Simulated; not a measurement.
# Infrared modes and screening in YGa₃O₆ (corundum sites, R3)

Perturbation theory with PBEsol in a plane-wave code on the PBEsol cell, ground state and force constants on a 4×4×4 mesh. (Calculated; spin-unpolarised; the phase may be known or hypothetical.)

The symmetry is R3 (No. 146, trigonal); conventional cell a = 5.190 Å, c = 13.698 Å, 10.65 Å³ an atom. Ga has 6 O at 1.95–2.09 Å; Ga has 6 O at 1.99–2.04 Å; Ga has 6 O at 1.92–2.09 Å; Y has 6 O at 2.16–2.38 Å; O has 3 Ga at 1.92–2.09 Å and 1 Y at 2.16 Å; O has 3 Ga at 1.95–2.09 Å and 1 Y at 2.38 Å.

```
Ga Y O
1.0
     2.59524    1.49836    4.56598
    -2.59524    1.49836    4.56598
     0.00000   -2.99672    4.56598
Ga Y O
3 1 6
Direct
  0.85773 0.85773 0.85773
  0.64740 0.64740 0.64740
  0.35051 0.35051 0.35051
  0.12840 0.12840 0.12840
  0.69665 0.49498 0.05825
  0.94737 0.24448 0.57422
  0.05825 0.69665 0.49498
  0.49498 0.05825 0.69665
  0.57422 0.94737 0.24448
  0.24448 0.57422 0.94737
```

Optical modes without the longitudinal term:

| ω (cm⁻¹) | degeneracy | IR intensity, summed over the level ((D/Å)²/amu) |
| --- | --- | --- |
| 150 | 1 | 0.87 |
| 196 | 1 | 2.01 |
| 198 | 2 | 1.27 |
| 210 | 2 | 0.72 |
| 238 | 1 | 28.73 |
| 253 | 2 | 1.70 |
| 277 | 2 | 7.19 |
| 312 | 2 | 42.93 |
| 319 | 1 | 11.09 |
| 387 | 2 | 14.68 |
| 405 | 1 | 0.02 |
| 423 | 2 | 57.01 |
| 447 | 1 | 10.15 |
| 498 | 1 | 4.21 |
| 509 | 2 | 2.08 |
| 603 | 1 | 0.64 |
| 618 | 2 | 0.46 |
| 659 | 1 | 0.34 |

The zone-centre optical frequencies run from 150 to 659 cm⁻¹, none imaginary (the rest of the zone wasn't tested). With the long-range field the highest mode reaches 666 cm⁻¹. The program warns that the force constants, and all that is formed from them, aren't settled on this k mesh. Of the real levels 18 are infrared active, the strongest at 423 cm⁻¹.

ε∞: 4.60 along x and y, 4.37 along z. With the ions relaxed, ε⁰ is 15.0 along x and y, 20.0 along z. Born charges, averaged over directions: Ga +3.28 to +3.33, Y +3.90, O -2.33 to -2.27 e.

Wall-clock times: PBE band structure (10 atoms), 21 s; PBE relaxation (10 atoms), 2.1 min; PBEsol relaxation (10 atoms), 2.1 min; PBEsol phonon run, 5.4 min. They ran on 4 threads of Arm Neoverse N1. Launch command: `dft run input.yaml --threads 4 --pin off --max-ram 6451MiB --backend cpu --events-out ev --progress --plain --runs-dir out`. The times give a sense of scale, and aren't a controlled comparison. The hosts were shared, and the program was a development build.
